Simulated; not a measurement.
Theory: DFT PBE, scalar-relativistic, plane waves, PAW. All cells share a 420 eV cutoff and Γ-centred k meshes spaced at most about 0.3 Å⁻¹ (about 0.25 or finer for metals, 2π included). No spin polarisation.

All energies are static (0 K, no zero-point motion).

Compare these two cells of GeBr, each relaxed at this level.

A.

```
Ge Br
1.0
     3.52495    0.00000    0.00000
    -1.76248    3.05270    0.00000
     0.00000    0.00000    4.50732
Ge Br
1 1
Direct
  0.66667 0.33333 0.50000
  0.00000 0.00000 0.00000
```

B.

```
Ge Br
1.0
     4.82680    0.00000    0.00000
    -2.41340    4.18013    0.00000
     0.00000    0.00000    5.56466
Ge Br
2 2
Direct
  0.00000 0.00000 0.00000
  0.00000 0.00000 0.50000
  0.33333 0.66667 0.75000
  0.66667 0.33333 0.25000
```

Problem. Which would you expect to be lower, and how large is the difference?

Solution. B is lower, by 47 meV/atom. A has the tungsten carbide type, space group P-6m2 (No. 187), 24.3 Å³/atom and no gap on its mesh; B has the nickel arsenide type, space group P6_3/mmc (No. 194), 28.1 Å³/atom and no gap. Counting Br atoms around Ge (those within 1.25 times the shortest such distance or 1.15 times the sum of covalent radii, 1.27 where that leaves under three; the shortest distance is added where it exceeds 1.18 times the sum of covalent radii), A has Ge 6 from 3.0 Å and B has Ge 6 from 3.1 Å. The lower one is the more open, so pressure narrows the difference. Even the lower one lies +0.04 eV/atom against the reference forms of the elements (uncorrected), so neither is stable at this level. Both come from invented guesses.

In P-6m2 an odd number of electrons in the primitive cell allows no gap without spin; a larger cell or a magnetic state could open one. Cells relaxed within their symmetry can be saddle points.
